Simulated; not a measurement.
Level of theory: DFT PBE, scalar-relativistic, plane waves, PAW. All cells share a 420 eV cutoff and Γ-centred k meshes spaced at most about 0.3 Å⁻¹ (about 0.25 or finer for metals, 2π included). No spin polarisation.

All energies are static (0 K, no zero-point motion).

Two forms of SiB₃W were relaxed alike.

1.

Space group P-6m2 (No. 187). a = 3.546 Å, b = 3.546 Å, c = 4.800 Å, α = 90.00°, β = 90.00°, γ = 120.00°
| atom | site | symmetry | x | y | z |
| --- | --- | --- | --- | --- | --- |
| Si | 1a | -6m2 | 0.0000 | 0.0000 | 0.0000 |
| B | 2h | 3m. | 0.3333 | 0.6667 | 0.8175 |
| B | 1b | -6m2 | 0.0000 | 0.0000 | 0.5000 |
| W | 1f | -6m2 | 0.6667 | 0.3333 | 0.5000 |

2.

Space group P6/mmm (No. 191). a = 4.315 Å, b = 4.315 Å, c = 4.785 Å, α = 90.00°, β = 90.00°, γ = 120.00°
```
atom  site  symmetry       x       y       z
  Si    1a     6/mmm  0.0000  0.0000  0.0000
   B    3g       mmm  0.5000  0.0000  0.5000
   W    1b     6/mmm  0.0000  0.0000  0.5000
```

**Question.** Which would you expect to be lower, and how large is the difference?

**Answer.** Cell 2 is lower, by 174 meV/atom. Cell 1 has space group P-6m2 (No. 187), 10.5 Å³/atom and no gap on its mesh; cell 2 has space group P6/mmm (No. 191), 15.4 Å³/atom and no gap. The shortest distance is 1.75 Å (B–B) in cell 1 and 2.16 Å (B–W and B–B) in cell 2. Cell 1 holds B–B pairs (shortest 1.75 Å); in cell 2 the shortest B–B distance is 2.16 Å, near bonding range too. The lower one is the more open, so pressure narrows the difference. Even the lower one lies +0.78 eV/atom against the reference forms of the elements (uncorrected), so neither is stable at this level. In cell 1, Si has 6 B at 2.23 Å and 2 B at 2.40 Å; around B on a site of symmetry 3m lie 1 B at 1.75 Å, 3 Si at 2.23 Å, 3 W at 2.55 Å and 3 B at 2.55 Å; W is surrounded by 3 B at 2.05 Å and 6 B at 2.55 Å; 1 more site not described. In cell 2, Si has 2 W at 2.39 Å; B is surrounded by 4 B at 2.16 Å and 2 W at 2.16 Å; around W lie 6 B at 2.16 Å and 2 Si at 2.39 Å. Both come from invented guesses. The lowest form computed isn't among them: it has space group P1 (No. 1), 11.4 Å³/atom and lies 0.41 eV/atom below the best shown.

Spin–orbit coupling, which can matter for W, is left out. Cells relaxed within their symmetry can be saddle points. Some types were kept out of the candidates beforehand, so the set may lack a known form.
